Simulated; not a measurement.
## What strain does to KI (zincblende)

KI (zincblende), relaxed with r2SCAN. It is cubic, F-43m (No. 216); a = 7.932 Å in the conventional setting, 62.38 Å³ an atom. K has 4 I at 3.43 Å; I has 4 K at 3.43 Å.

The axes x, y and z are those of this cell:
```
CELL_PARAMETERS angstrom
0.00000 3.96589 3.96589
3.96589 0.00000 3.96589
3.96589 3.96589 0.00000
ATOMIC_POSITIONS crystal
K 0.00000 0.00000 0.00000
I 0.25000 0.25000 0.25000
```

Unstrained: PBE gives an indirect gap of 3.931 eV, from Γ–K (0.39 of the way from Γ) to Γ; the least direct gap is 3.934 eV at Γ. Least and direct gap differ so little that the kind isn't settled. With r2SCAN the valence top lies at Γ–K (0.39 of the way from Γ) and the conduction bottom at Γ, 4.472 eV higher; the smallest vertical gap, at Γ, is 4.476 eV. Least and direct gap differ so little that the kind isn't settled. The HSE06 gap is indirect, 4.880 eV (Γ–K (0.39 of the way from Γ) to Γ), below the direct gap of 4.882 eV at Γ. Least and direct gap differ so little that the kind isn't settled. Meshes: PBE 6×6×6, r2SCAN 6×6×6, HSE06 4×4×4. Strains are changes of length per length, and xy shears are angles. After each strain the atoms were relaxed again with r2SCAN within the symmetry that the strain leaves, so tilts or polar shifts that break it weren't tested; points keep the names that they have in the unstrained zone. Spin-unpolarised throughout. Whether this structure exists isn't addressed.

Changes of the least gap in eV (an overlap counts as a negative gap):

| strain | volume change (%) | space group | PBE | r2SCAN | HSE06 | energy rise, r2SCAN (meV/atom) |
| --- | --- | --- | --- | --- | --- | --- |
| epitaxial -2.5 % in the xy plane, free normal strain +4.50 % | -0.7 | I-4m2 | -0.032 | -0.033 | -0.031 | 0.3 |
| isotropic -2.0 % on every length | -5.9 | F-43m | +0.097 | +0.083 | +0.104 | 6.0 |
| xy shear, engineering strain (angle) -5.0 % | -0.1 | Imm2 | -0.048 | -0.049 | -0.050 | 0.6 |
| epitaxial +1.0 % in the xy plane, free normal strain -1.96 % | 0.0 | I-4m2 | -0.009 | -0.009 | – | 0.0 |

Epitaxial -2.5 % in the xy plane, free normal strain +4.50 %. HSE06: the gap goes from 4.880 to 4.849 eV (-0.031 eV); the edges go from Γ–K (0.39) → Γ to (0.208, 0.208, 0.427) → Γ. Stress change with r2SCAN, compression positive: xx +0.04, yy +0.04, zz 0.00 GPa.

Isotropic -2.0 % on every length. HSE06: the gap goes from 4.880 to 4.984 eV (+0.104 eV); the edges go from Γ–K (0.39) → Γ to Γ–K (0.44) → Γ. Stress change with r2SCAN, compression positive: xx +0.54, yy +0.54, zz +0.54 GPa.

Xy shear, engineering strain (angle) -5.0 %. HSE06: the gap goes from 4.880 to 4.830 eV (-0.050 eV); least and direct gap lie within 0.04 eV, so its kind isn't settled. Stress change with r2SCAN, compression positive: xx -0.01, yy -0.01, zz -0.02, xy +0.07 GPa.

Epitaxial +1.0 % in the xy plane, free normal strain -1.96 %. r2SCAN: the gap goes from 4.472 to 4.463 eV (-0.009 eV); least and direct gap lie within 0.04 eV, so its kind isn't settled. Stress change with r2SCAN, compression positive: xx -0.01, yy -0.01, zz 0.00 GPa.

Spin-orbit coupling is left out, which matters wherever the heavy atoms make up the band edges.

Where an edge lies off the special points, it is a point of the mesh or the k point where a search put PBE's edge or least direct gap, reused for the other functionals, whose own edges may lie a little apart.

Coordinates of k points refer to the reciprocal vectors of the primitive cell of the runs.

The meshes of the hybrids are coarse, so their gaps aren't converged to the digits shown.

Wall time of the runs with 2 atoms in the input: PBE single point (5 runs), 5.1 to 12 s each; r2SCAN single point (5 runs), 11 to 25 s each; HSE06 single point (4 runs), 95 s to 2.9 min each. They ran on 2 threads of Arm Neoverse N1. Launch command: `dft run input.yaml --threads 2 --pin off --max-ram 2211MiB --backend cpu --events-out ev --progress --plain --runs-dir out`. The times give a sense of scale, and aren't a controlled comparison. The hosts were shared, and the program was a development build.
